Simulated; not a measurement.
input.yaml

```yaml
crystal:
  lattice:
    - [-2.8301965426, 2.8306020506, 1.1681859803]
    - [2.8306020506, -2.8301965426, 1.1681859803]
    - [1.4720550329, 1.4720550329, -1.1674432916]
  atoms:
    - { symbol: Ni, position: [2.33866e-05, 0.9999766134, 1.0] }
    - { symbol: Ni, position: [0.7499766134, 0.2500233866, 0.5] }
hamiltonian:
  xc: lda
  pseudopotentials:
    kind: paw
    paw:
      Ni: "pseudopotentials/Ni.paw"
basis:
  ecutwfc: 420
  fft_grid_basis: typed
kpoints:
  mp_grid: { grid: [17, 17, 17], shift: [0, 0, 0] }
magnetization:
  spin_polarized: false
scf:
  occupations: { method: fermi_dirac, width: 0.1 }
  lower_state_search: "off"
output:
  stress: true
```

Output

```
Warning: the record states the generating functional pbe (its physics header spells it `PBE`), which answers neither for hamiltonian.xc's functional nor for the lda family's — results may be inconsistent (PPs are generated against a specific XC)
Engine: dft, aarch64-unknown-linux-gnu
Pseudopotentials: kind: paw
Pseudopotential: Ni, paw, valence charge 18, recommended cutoff 420 eV (normal) 
Functional definition: SPW92
  exchange = slater_x
  correlation = pw_c
Crystal: 2 atoms, lattice volume = 19.472 Å³
Basis set: ecut = 420 eV, 361 PW (Γ)
Bands: 22, of which v1, the nominal top of the filled ones, is band 18 counted from 1 (17 counted from 0)
Symmetry: 4 space group operations
Space group: C2/c (ITA 15), of the structure as read, at distance tolerance 2.7e-5 Å
k-points: 1305 of 4913
Non-local potential: Ni, projectors of the file, l = 0: 3, l = 1: 2, l = 2: 3, l = 3: 1
PAW form: soft (Blöchl's): semilocal exchange-correlation on the pseudo side does not see the compensation charge
PAW frozen core: Ni, regenerated for the run's functional, and the local potential with it (the file was generated under x = pbe(κ = 0.804, μ = 0.2195149727645171), c = pbe(β = 0.06672455060314922))
PAW one-centre angular grid: Ni, 590 points (default); XC on 64 Gauss nodes
Initial density: superposition of atomic densities (neutral atoms: chi_scale 0, normalization atom), corrected by the library's trained network
Initial wavefunctions: pseudopotential atomic-orbital guess
Functional: x = slater, c = lda
SCF iter   1: F=—  HF=-11546.582182 eV  |F-HF|=—  |Δ(HF+E_count)|=         —  Δρ=2.69e-2  dr2=6.12e-2  ethr=1.77e-3  ⟨swp⟩=4.8  Hψ=106057  notcnv=0
SCF iter   2: F=—  HF=-11546.570098 eV  |F-HF|=—  |Δ(HF+E_count)|=   1.21e-2  Δρ=8.84e-3  dr2=6.40e-3  ethr=1.70e-4  ⟨swp⟩=3.0  Hψ=58257  notcnv=0
SCF iter   3: F=—  HF=-11546.569064 eV  |F-HF|=—  |Δ(HF+E_count)|=   1.03e-3  Δρ=1.07e-3  dr2=6.84e-5  ethr=1.78e-5  ⟨swp⟩=2.7  Hψ=46565  notcnv=0
SCF iter   4: F=—  HF=-11546.569028 eV  |F-HF|=—  |Δ(HF+E_count)|=   3.59e-5  Δρ=3.07e-4  dr2=3.48e-6  ethr=1.90e-7  ⟨swp⟩=2.1  Hψ=47195  notcnv=0
SCF iter   5: F=—  HF=-11546.569027 eV  |F-HF|=—  |Δ(HF+E_count)|=   1.21e-6  Δρ=5.42e-5  dr2=1.95e-7  ethr=9.67e-9  ⟨swp⟩=2.0  Hψ=41105  notcnv=0
SCF iter   6: F=-11546.569027 eV  HF=-11546.569027 eV  |F-HF|=1.58e-8  |Δ(HF+E_count)|=   9.18e-8  Δρ=1.93e-5  dr2=1.72e-8  ethr=2.78e-10  ⟨swp⟩=5.2  Hψ=118597  notcnv=0
SCF 1 converged in 6 iterations: F = -11546.569027 eV  dr2 = 1.72e-8
SCF converged after 6 iterations
Free energy (F): -11546.569027 eV
Harris-Foulkes:  -11546.569027 eV  (|F-HF|=1.58e-8)
Internal energy: -11546.416966 eV  (E = F + TS)
E sigma→0 (E₀):  -11546.492997 eV
Entropy (-TS):   -0.152061 eV (-76.030 meV/atom)
Fermi energy:    20.264997 eV
--- Per-component energies (eV) ---
  E_band       = -488.353195
  E_kinetic    = 571.277596
  E_local      = -6526.175039  (includes V_loc(G=0)·N_el)
  E_nonlocal   = 1276.567281
  E_hartree    = 2730.232820
  E_xc         = -171.574057
  E_vxc        = -222.153959  (∫ρ·V_xc dr)
  E_paw        = -3124.821808  (= ΣΔE_a)
  E_vpaw       = -1048.327885  (= ΣTr[D̂ρ^β])
  E_aug_tail   = 0.000858  (compensation charges beyond the density's cutoff)
  E_ewald      = -6302.792858
  E_core_change = 0.868241  (= ΣΔE_core)
  E_smearing   = -0.152061  (= −TS)
  E_closure    = -0.000000  (closes the sum)
  Σ components = -11546.569027   (vs F -11546.569027, Δ=0.00e0)
--- Stress (GPa, compression-positive) ---
       11.286984       0.191192      -0.045340
        0.191192      11.286984      -0.045340
       -0.045340      -0.045340      11.103576
  P = ⅓ Tr σ = 11.2258 GPa (112.258 kbar)
```

The run behind this (2 atoms in its input) needed 16 s of wall time on 2 threads (processor not recorded). The program was a development build.
